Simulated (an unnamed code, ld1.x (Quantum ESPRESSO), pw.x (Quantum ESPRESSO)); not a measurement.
# H (Z = 1): does the PAW potential hold in the solid?

hydrogen (H), PAW, made with ld1.x (Quantum ESPRESSO) 7.5 (LDA (PW92), scalar-relativistic). Core none, reference 1s1. Waves: 1s (bound): rcut 1.55, rcutus 1.65 bohr; 1s channel at 0.6 Ry: rcut 1.55, rcutus 1.65 bohr; 2p channel at 0.2 Ry: rcut 1.25, rcutus 1.55 bohr; 2p channel at 0.95 Ry: rcut 1.25, rcutus 1.55 bohr. Local part: all-electron potential smoothed inside 1.60 bohr (lloc = -1). Core correction: none. Augmentation charge: PSQ, inside the norm-conserving radii.

Crystal test: bcc H in pw.x 7.5, no spin, 18³ k-points, Fermi–Dirac smearing 0.01 Ry, cutoffs 40/320 Ry. The reference is all-electron LAPW (unnamed code) with the same functional, mesh and smearing; V0 and B0 come from Birch–Murnaghan fits to the pressures at five volumes. Errors are pseudo minus all-electron; Δ is the rms difference of the E(V) curves that follow from these fits, minima aligned, over ±6 % about the mean V0. Mesh and smearing are coarse, so the numbers serve the comparison and aren't converged zero-temperature values; the lattice is a test structure that the element need not adopt.

All-electron: a0 = 1.799 Å (V0 = 2.91 Å³/atom), B0 = 114.6 GPa.

How far does the potential miss the all-electron equation of state?

mean pressure error (GPa): +0.72; a0 (Å): 1.803; a0 error (%): +0.22; B0 error (%): +0.1; Δ (meV/atom): 0.5. The largest radius (1.65 bohr) exceeds half the bond length (1.48 bohr), so the spheres overlap, which is one possible source of error among others.

```tsv
V (Å³/atom)	P all-electron (GPa)	P pseudo (GPa)
2.825	3.54	4.39
2.900	0.40	1.18
2.974	-2.42	-1.70
3.048	-4.95	-4.29
3.123	-7.22	-6.62
```

At the middle volume, how do free energy and pressure move when the wave cutoff is lowered (ecutrho held at 320 Ry)?

```csv
cutoff (Ry),shift of F (meV/atom),shift of P (GPa)
18,+2.7,-0.52
24,+0.9,-0.07
32,+0.2,-0.04
```

The run at the middle volume (195 k-points, 5 iterations) took about 0.9 s on one core of a shared host (Neoverse-V2, 96 threads, 742 GiB, load 35).
